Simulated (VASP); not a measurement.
# Zn2SnN2 (P-3m1) in VASP: settings compared

Aim: see how the results for Zn2SnN2 move with the level of theory and the settings. Levels: PBE, r2SCAN. Tasks: relaxation of cell and atoms, single point.

All numbers are computed with VASP 6.6.1; they aren't measurements. Logs are shortened: lines on timing, memory, paths and dates and some standing lists are left out, and cuts for length are marked.

### 1 The crystal as given

The structure is trigonal, space group P-3m1 (No. 164). Conventional cell: a = 3.532 Å, b = 3.532 Å, c = 6.434 Å, α = 90.00°, β = 90.00°, γ = 120.00°. Zn (site symmetry 3m) has 4 N at 2.09 to 2.28 Å as nearest neighbours. Sn (site symmetry -3m) is surrounded by 6 N at 2.75 Å and 6 Zn at 3.07 Å. N (site symmetry 3m) has 4 Zn at 2.09 to 2.28 Å as nearest neighbours.

The cell was built by a generator and needn't be a form met in nature.

### 2 Relaxation of cell and atoms, PBE

File INCAR:

```
SYSTEM = Zn2SnN2
PREC = Accurate ; ENCUT = 520
EDIFF = 1E-6 ; ISMEAR = 0
SIGMA = 0.1 ; LREAL = .False.
LASPH = .True. ; NELM = 120
ALGO = Normal ; ISIF = 3
LWAVE = .False. ; LCHARG = .False.
GGA = PE ; IBRION = 2
NSW = 90 ; EDIFFG = -0.01
KPAR = 4
```

File KPOINTS:

```
Automatic mesh
0
Gamma
  10 10 6
  0 0 0
```

File POSCAR:

```
Zn2SnN2
1.0
    3.5320858600      0.0000000000      0.0000000000
   -1.7660429300      3.0588760800      0.0000000000
    0.0000000000      0.0000000000      6.4340000000
Zn Sn N
2 1 2
Direct
    0.3333333300      0.6666666700      0.6423686700
    0.6666666700      0.3333333300      0.3576313300
    0.0000000000      0.0000000000      0.0000000000
    0.6666666700      0.3333333300      0.7124650300
    0.3333333300      0.6666666700      0.2875349700
```

Potentials or basis: VASP PAW PBE potentials, release 64 (Zn, Sn_d, N).

The run is started by

```
$ cat potpaw_PBE.64/Zn/POTCAR potpaw_PBE.64/Sn_d/POTCAR potpaw_PBE.64/N/POTCAR > POTCAR
$ mpirun -np 4 vasp_std > vasp.out
```

OUTCAR:

```text
SYSTEM = Zn2SnN2
   PREC = Accurate
   ENCUT = 520
   EDIFF = 1E-6
   ISMEAR = 0
   LREAL = .False.
   LASPH = .True.
   NELM = 120
   ISIF = 3
   GGA = PE
   IBRION = 2
   NSW = 90
   EDIFFG = -0.01

 ion  position               nearest neighbor table
   1  0.333  0.667  0.642-   4 2.09   4 2.09   4 2.09   5 2.28   2 2.74   2 2.74   2 2.74   3 3.07
                             3 3.07   3 3.07
   2  0.667  0.333  0.358-   5 2.09   5 2.09   5 2.09   4 2.28   1 2.74   1 2.74   1 2.74   3 3.07
                             3 3.07   3 3.07
   3  0.000  0.000  0.000-   4 2.75   5 2.75   5 2.75   4 2.75   4 2.75   5 2.75   1 3.07   2 3.07
                             1 3.07   2 3.07   1 3.07   2 3.07
   4  0.667  0.333  0.712-   1 2.09   1 2.09   1 2.09   2 2.28   3 2.75   3 2.75   3 2.75
   5  0.333  0.667  0.288-   2 2.09   2 2.09   2 2.09   1 2.28   3 2.75   3 2.75   3 2.75

  LATTYP: Found a hexagonal cell.
 ALAT       =     3.5320858600
 C/A-ratio  =     1.8215865228

  Lattice vectors:

 A1 = (   3.5320858600,   0.0000000000,   0.0000000000)
 A2 = (  -1.7660429300,   3.0588760800,   0.0000000000)
 A3 = (   0.0000000000,   0.0000000000,   6.4340000000)

Analysis of symmetry for initial positions (statically):
=====================================================================
 Subroutine PRICEL returns:
 Original cell was already a primitive cell.

 Routine SETGRP: Setting up the symmetry group for a
 hexagonal supercell.

 Subroutine GETGRP returns: Found 12 space group operations
 (whereof 12 operations were pure point group operations)
 out of a pool of 24 trial point group operations.

The static configuration has the point symmetry D_3d.

Analysis of symmetry for dynamics (positions and initial velocities):
=====================================================================
 Subroutine PRICEL returns:
 Original cell was already a primitive cell.

 Routine SETGRP: Setting up the symmetry group for a
 hexagonal supercell.

 Subroutine GETGRP returns: Found 12 space group operations
 (whereof 12 operations were pure point group operations)
 out of a pool of 24 trial point group operations.

The dynamic configuration has the point symmetry D_3d.

 Subroutine INISYM returns: Found 12 space group operations
 (whereof 12 operations are pure point group operations),
 and found     1 'primitive' translations

----------------------------------------------------------------------------------------
[... 104 lines left out ...]
   NFREE  =      1    steps in history (QN), initial steepest desc. (CG)
   ISIF   =      3    stress and relaxation
   ISYM   =      2    0-nonsym 1-usesym 2-fastsym
   POTIM  = 0.5000    time-step for ionic-motion
   TEBEG  =    0.0;   TEEND  =   0.0 temperature during run
   PSTRESS=    0.0 pullay stress
   NELECT =      48.0000    total number of electrons
   NUPDOWN=      -1.0000    fix difference up-down
   EMIN   =  10.00;   EMAX   =-10.00  energy-range for DOS
   EFERMI =   0.00;   METHOD = LEGACY
   ISMEAR =     0;   SIGMA  =   0.10  broadening in eV -4-tet -1-fermi 0-gaus
   EFERMI_NEDOS =   21; number of points for ismear=-14 and -15
   IALGO  =     38    algorithm
   IMIX   =      4    mixing-type and parameters
     AMIX     =   0.40;   BMIX     =  1.00
     AMIX_MAG =   1.60;   BMIX_MAG =  1.00
  volume/ion in A,a.u.               =      13.90        93.82
  Fermi-wavevector in a.u.,A,eV,Ry     =   1.446984  2.734404 28.487386  2.093764
  Thomas-Fermi vector in A             =   2.564991
   LORBIT       =      0    0 simple, 1 ext, 2 COOP (PROOUT), +10 PAW based schemes
   GGA     = PE    functional components
   LHFCALC =     F    Hartree Fock is set to
   AEXX    =    0.0000 exact exchange contribution
   IVDW    =     0    specifies the selected vdW correction
   LEPSILON=     F    determine dielectric tensor
   LRPA    =     F    only Hartree local field effects (RPA)
 conjugate gradient relaxation of ions
 non-spin polarized calculation
 Gauss-broadening in eV      SIGMA  =   0.10
  energy-cutoff  :      520.00
  volume of cell :       69.51
 maximum number of plane-waves:      1907
 NGX is ok and might be reduce to    28
   NGX = 13   NGY = 13   NGZ = 23

--------------------------------------- Ionic step        1  -------------------------------------------

 number of electron      47.9999988 magnetization

 Free energy of the ion-electron system (eV)
  ---------------------------------------------------
  ext. energy  EPLUGINS =         0.00000000
  ---------------------------------------------------
  free energy    TOTEN  =       -20.73311876 eV

  energy without entropy =      -20.73012775  energy(sigma->0) =      -20.73162326

------------------------ aborting loop because EDIFF is reached ----------------------------------------

  FORCE on cell =-STRESS in cart. coord.  units (eV):
  Direction    XX          YY          ZZ          XY          YZ          ZX
  --------------------------------------------------------------------------------------
  -------------------------------------------------------------------------------------
  Total       -0.3028818     -0.3028818      0.2319004      0.0000000      0.0000000      0.0000000
  in kB       -6.9808699     -6.9808699      5.3448789      0.0000000      0.0000000      0.0000000
  external PRESSURE =      -2.8722870 kB  Pullay stress =       0.0000000 kB
[... 182 lines left out ...]
--------------------------------------- Ionic step        6  -------------------------------------------

 number of electron      47.9999996 magnetization

 Free energy of the ion-electron system (eV)
  ---------------------------------------------------
  ext. energy  EPLUGINS =         0.00000000
  ---------------------------------------------------
  free energy    TOTEN  =       -20.73627680 eV

  energy without entropy =      -20.73251069  energy(sigma->0) =      -20.73439375

 E-fermi :   5.5886     XC(G=0): -11.3081

 val. band max:        5.5326562149   @ k =   0.2000   0.0000   0.3333
 cond. band min:       5.5987770711   @ k =   0.4000  -0.0000   0.3333
 fundamental gap:      0.0661208563
 Fermi energy:         5.5886347570

 k-point     1 :       0.0000    0.0000    0.0000
  band No.  band energies     occupation
      1     -16.3063      2.00000
      2     -16.3063      2.00000
      3     -16.2893      2.00000
      4     -16.2166      2.00000
      5     -16.2166      2.00000
      6      -9.6952      2.00000
[... 733 lines left out ...]
     27       8.8227      0.00000
     28       9.4810      0.00000

 [... further k-points ...]
[... 5 lines left out ...]
  --------------------------------------------------------------------------------------
  -------------------------------------------------------------------------------------
  Total        0.0040522      0.0040522     -0.0087600      0.0000000      0.0000000      0.0000000
  in kB        0.0935899      0.0935899     -0.2023208      0.0000000      0.0000000      0.0000000
  external PRESSURE =      -0.0050470 kB  Pullay stress =       0.0000000 kB
[... 20 lines left out ...]
  FREE ENERGIE OF THE ION-ELECTRON SYSTEM (eV)
  ---------------------------------------------------
  free  energy   TOTEN  =       -20.7362768000 eV

  energy  without entropy=      -20.7325106948  energy(sigma->0) =      -20.73439375

 reached required accuracy - stopping structural energy minimisation
```

OSZICAR:

```text
N       E                     dE             d eps       ncg     rms          rms(c)
DAV:   1     0.409265898773E+03    0.40927E+03   -0.23852E+04  4040   0.261E+03
DAV:   2     0.334108958551E+02   -0.37586E+03   -0.36474E+03  4080   0.537E+02
DAV:   3    -0.217033184922E+02   -0.55114E+02   -0.52697E+02  4720   0.185E+02
DAV:   4    -0.248874973361E+02   -0.31842E+01   -0.31355E+01  4560   0.442E+01
[... 45 lines left out ...]
       N       E                     dE             d eps       ncg     rms          rms(c)
DAV:   1    -0.207362973347E+02   -0.24838E-04   -0.58466E-04  4708   0.303E-01    0.324E-02
DAV:   2    -0.207362814812E+02    0.15853E-04   -0.78798E-05  5088   0.155E-01    0.153E-02
DAV:   3    -0.207362777749E+02    0.37063E-05   -0.45982E-06  4432   0.280E-02    0.783E-03
DAV:   4    -0.207362768000E+02    0.97491E-06   -0.13661E-06  2216   0.159E-02
   6 F= -.20736277E+02 E0= -.20734394E+02  d E =-.791564E-03
```

CONTCAR:

```text
Zn2SnN2
   1.00000000000000
     3.5124201859207069    0.0000000000000000    0.0000000000000000
    -1.7562100929603535    3.0418451067167864    0.0000000000000000
     0.0000000000000000    0.0000000000000000    6.4928052534511744
  Zn              Sn              N
     2     1     2
Direct
     0.3333333300000021    0.6666666699999979    0.6413312300065772
     0.6666666699999979    0.3333333300000021    0.3586687699934228
     0.0000000000000000    0.0000000000000000    0.0000000000000000
     0.6666666699999979    0.3333333300000021    0.7120088366978909
     0.3333333300000021    0.6666666699999979    0.2879911633021090

  0.00000000E+00  0.00000000E+00  0.00000000E+00
  0.00000000E+00  0.00000000E+00  0.00000000E+00
  0.00000000E+00  0.00000000E+00  0.00000000E+00
  0.00000000E+00  0.00000000E+00  0.00000000E+00
  0.00000000E+00  0.00000000E+00  0.00000000E+00
```

Wall time 86 s (4 MPI ranks of Intel Xeon Platinum 8559C (Emerald Rapids), shared host); peak memory 0.29 GiB.

Results:

```yaml
Free_energy: -20.7363 eV
Relaxed_volume: 13.87 Å³/atom
Relaxed_cell: a = 3.512 Å, b = 3.512 Å, c = 6.493 Å, α = 90.00°, β = 90.00°, γ = 120.00°
Space_group_after_relaxing_to_0.05_Å: P-3m1 (No. 164)
Energy_gained_by_relaxing: 0.6 meV/atom
Ionic_steps: 6
Pressure_after_relaxing: 0.0 GPa
Largest_force_after_relaxing: 0.009 eV/Å
Band_gap_on_the_k_mesh: none (metal or under the smearing width)
```

Forces on the atoms (eV/Å):
```
Zn   0.000  0.000  0.009
Zn   0.000  0.000 -0.009
Sn   0.000  0.000  0.000
N    0.000  0.000 -0.004
N    0.000  0.000  0.004
```

Step by step:
```
step  energy change (eV)  largest force (eV/Å)  pressure (GPa)  volume (Å³)
   1              0.0000                0.0498           -0.29        69.51
   2             -0.0019                0.0298            0.12        69.26
   3             -0.0023                0.0182            0.39        69.11
   4             -0.0024                0.0151            0.49        69.07
   5             -0.0032                0.0105            0.03        69.38
   6             -0.0032                0.0093            0.00        69.37
```

Final structure:
```yaml
crystal:
  lattice:
    - [3.51242, 0.00000, 0.00000]
    - [-1.75621, 3.04185, 0.00000]
    - [0.00000, 0.00000, 6.49281]
  atoms:
    - { symbol: Zn, position: [0.33333, 0.66667, 0.64133] }
    - { symbol: Zn, position: [0.66667, 0.33333, 0.35867] }
    - { symbol: Sn, position: [0.00000, 0.00000, 0.00000] }
    - { symbol: N, position: [0.66667, 0.33333, 0.71201] }
    - { symbol: N, position: [0.33333, 0.66667, 0.28799] }
```

### 3 Relaxation of cell and atoms, PBE

This run uses another cell than the first one, of 13.87 Å³/atom, 0.998 times its volume.

File INCAR:

```
SYSTEM = Zn2SnN2
PREC = Accurate ; ENCUT = 520
EDIFF = 1E-7 ; ISMEAR = 0
SIGMA = 0.1 ; LREAL = .False.
LASPH = .True. ; NELM = 120
ALGO = Normal ; ISIF = 3
LWAVE = .False. ; LCHARG = .False.
GGA = PE ; IBRION = 2
NSW = 60 ; EDIFFG = -0.005
POTIM = 0.3 ; KPAR = 4
```

KPOINTS is that of step 2.

File POSCAR:

```
Zn2SnN2                                 
1.0
    3.5124201859      0.0000000000      0.0000000000
   -1.7562100930      3.0418451067      0.0000000000
    0.0000000000      0.0000000000      6.4928052535
  Zn              Sn              N             
     2     1     2
Direct
     0.3333333300000021    0.6666666699999979    0.6413312300065772
     0.6666666699999979    0.3333333300000021    0.3586687699934228
     0.0000000000000000    0.0000000000000000    0.0000000000000000
     0.6666666699999979    0.3333333300000021    0.7120088366978909
     0.3333333300000021    0.6666666699999979    0.2879911633021090
```

Potentials or basis: VASP PAW PBE potentials, release 64 (Zn, Sn_d, N).

The run is started by

```
$ cat potpaw_PBE.64/Zn/POTCAR potpaw_PBE.64/Sn_d/POTCAR potpaw_PBE.64/N/POTCAR > POTCAR
$ mpirun -np 4 vasp_std > vasp.out
```

Run time: 50 s. Hardware: 4 MPI ranks of Intel Xeon Platinum 8559C (Emerald Rapids), shared host; peak memory 0.28 GiB.

The run converged. Its results:

```
Free energy                            : -20.7362 eV
Relaxed volume                         : 13.87 Å³/atom
Relaxed cell                           : a = 3.512 Å, b = 3.512 Å, c = 6.492 Å, α = 90.00°, β = 90.00°, γ = 120.00°
Space group after relaxing (to 0.05 Å) : P-3m1 (No. 164)
Energy gained by relaxing              : 0.0 meV/atom
Ionic steps                            : 3
Pressure after relaxing                : 0.0 GPa
Band gap on the k mesh                 : none (metal or under the smearing width)
```

Forces in eV/Å, atoms in the order of the input:
```
Zn   0.000  0.000  0.002
Zn   0.000  0.000 -0.002
Sn   0.000  0.000  0.000
N    0.000  0.000 -0.001
N    0.000  0.000  0.001
```

Final structure:
```yaml
crystal:
  lattice:
    - [3.51210, 0.00000, 0.00000]
    - [-1.75605, 3.04157, 0.00000]
    - [0.00000, 0.00000, 6.49234]
  atoms:
    - { symbol: Zn, position: [0.33333, 0.66667, 0.64150] }
    - { symbol: Zn, position: [0.66667, 0.33333, 0.35850] }
    - { symbol: Sn, position: [0.00000, 0.00000, 0.00000] }
    - { symbol: N, position: [0.66667, 0.33333, 0.71194] }
    - { symbol: N, position: [0.33333, 0.66667, 0.28806] }
```

Levels at points of the mesh, in eV from the Fermi level:
```tsv
k point	band 22	band 23	band 24	band 25	band 26	band 27
(0.00, 0.00, 0.00)	-1.13	-0.70	-0.70	1.04	3.34	5.19
(0.50, 0.00, 0.00)	-3.07	-1.67	-0.59	0.36	2.84	3.02
(0.00, 0.00, 0.50)	-0.65	-0.65	-0.51	0.29	3.35	4.97
(0.50, 0.00, 0.50)	-2.66	-2.63	-2.10	-0.12	3.09	3.99
```

### 4 Single point, r2SCAN

This run uses another cell than the first one, of 13.87 Å³/atom, 0.998 times its volume.

File INCAR:

```
SYSTEM = Zn2SnN2
PREC = Accurate ; ENCUT = 520
EDIFF = 1E-6 ; ISMEAR = 0
SIGMA = 0.1 ; LREAL = .False.
LASPH = .True. ; NELM = 150
ALGO = Normal ; ISIF = 2
LWAVE = .False. ; LCHARG = .False.
METAGGA = R2SCAN ; LMIXTAU = .True.
NBANDS = 32 ; KPAR = 4
```

KPOINTS is that of step 3.

File POSCAR:

```
Zn2SnN2                                 
1.0
    3.5121021906      0.0000000000     -0.0000000000
   -1.7560510953      3.0415697147      0.0000000000
   -0.0000000000      0.0000000000      6.4923408488
  Zn              Sn              N             
     2     1     2
Direct
     0.3333333300000021    0.6666666699999979    0.6414988953630720
     0.6666666699999979    0.3333333300000021    0.3585011046369280
     0.0000000000000000    1.0000000000000000    0.0000000000000000
     0.6666666699999979    0.3333333300000021    0.7119406369763879
     0.3333333300000021    0.6666666699999979    0.2880593630236121
```

The run is started by

```
$ cat potpaw_PBE.64/Zn/POTCAR potpaw_PBE.64/Sn_d/POTCAR potpaw_PBE.64/N/POTCAR > POTCAR
$ mpirun -np 4 vasp_std > vasp.out
```

It took 2.5 min on 4 MPI ranks of Intel Xeon Platinum 8559C (Emerald Rapids), shared host; peak memory 0.3 GiB.

It converged, with:

```yaml
Free_energy: -59.0632 eV
Pressure: -3.6 GPa
Largest_force: 0.108 eV/Å
Band_gap_on_the_k_mesh: none (metal or under the smearing width)
```

Forces in eV/Å, atoms in the order of the input:
```
Zn   0.000  0.000 -0.054
Zn   0.000  0.000  0.054
Sn   0.000  0.000  0.000
N    0.000  0.000 -0.108
N    0.000  0.000  0.108
```

Stress tensor (GPa, compression positive):
```
-3.75  0.00  0.00
 0.00 -3.75  0.00
 0.00  0.00 -3.40
```

Levels at points of the mesh, in eV from the Fermi level:
```csv
k point,band 20,band 21,band 22,band 23,band 24,band 25,band 26,band 27,band 28,band 29
"(0.00, 0.00, 0.00)",-2.15,-1.32,-1.32,-0.89,-0.89,1.21,3.61,5.34,5.34,7.54
"(0.50, 0.00, 0.00)",-4.42,-4.21,-3.32,-1.89,-0.70,0.42,3.02,3.26,3.93,6.02
"(0.00, 0.00, 0.50)",-1.35,-1.35,-0.83,-0.83,-0.38,0.24,3.69,5.12,5.12,5.63
"(0.50, 0.00, 0.50)",-3.07,-2.96,-2.88,-2.83,-2.33,-0.10,3.31,4.17,4.29,5.58
```

Caveat: the PAW data sets were made with another functional, which shifts forces and pressure a little.
